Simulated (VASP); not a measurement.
A run of VASP 6.6.1 is set up as follows.

Contents of INCAR:

```
SYSTEM = H
PREC     = Accurate       ! precision mode
ENCUT    = 450            ! plane-wave cutoff, eV
EDIFF    = 1E-6           ! SCF threshold, eV
ISMEAR   = 0              ! smearing method
SIGMA    = 0.005          ! smearing width, eV
LREAL    = .False.        ! projectors in reciprocal space
LASPH    = .True.         ! aspherical terms in the spheres
NELM     = 200            ! most SCF steps
ALGO     = Normal         ! electronic algorithm
ISIF     = 2              ! what is computed and relaxed
LWAVE    = .False.        ! write WAVECAR
LCHARG   = .False.        ! write CHGCAR
ISPIN    = 2              ! spin polarisation
MAGMOM   = 1              ! initial moments
LORBIT   = 11             ! projections on sites
GGA      = MK             ! functional
LUSE_VDW = .True.       
AGGAC    = 0.0          
PARAM1   = 0.1234       
PARAM2   = 0.711357     
ZAB_VDW  = -1.8867      
NBANDS   = 10             ! bands
AMIX     = 0.2          
BMIX     = 1E-4         
AMIX_MAG = 0.8          
BMIX_MAG = 1E-4         
ISYM     = 0
```

File KPOINTS:

```
regular mesh
0
Gamma
  1 1 1
  0 0 0
```

The input POSCAR:

```
H
1.0
   14.0000000000      0.0000000000      0.0000000000
    0.0000000000     14.5000000000      0.0000000000
    0.0000000000      0.0000000000     15.0000000000
H
1
Direct
    0.5000000000      0.5000000000      0.5000000000
```

Potentials or basis: VASP PAW PBE potentials, release 64 (H).

Command:

```sh
$ cat potpaw_PBE.64/H/POTCAR > POTCAR
$ mpirun -np 2 vasp_gam > vasp.out
```

Problem. Predict the gap between the frontier levels.

Solution. 5.06 eV.

Problem. Estimate the site moments.

Solution. H +0.38 μB.

Problem. What does it give for the net moment?

Solution. 1.00 μB per cell.

Cost: the rev-vdW-DF2 single point behind this took 11 min of wall time on 2 MPI ranks of AMD EPYC 7R13 (Zen 3). The host was shared with other jobs.
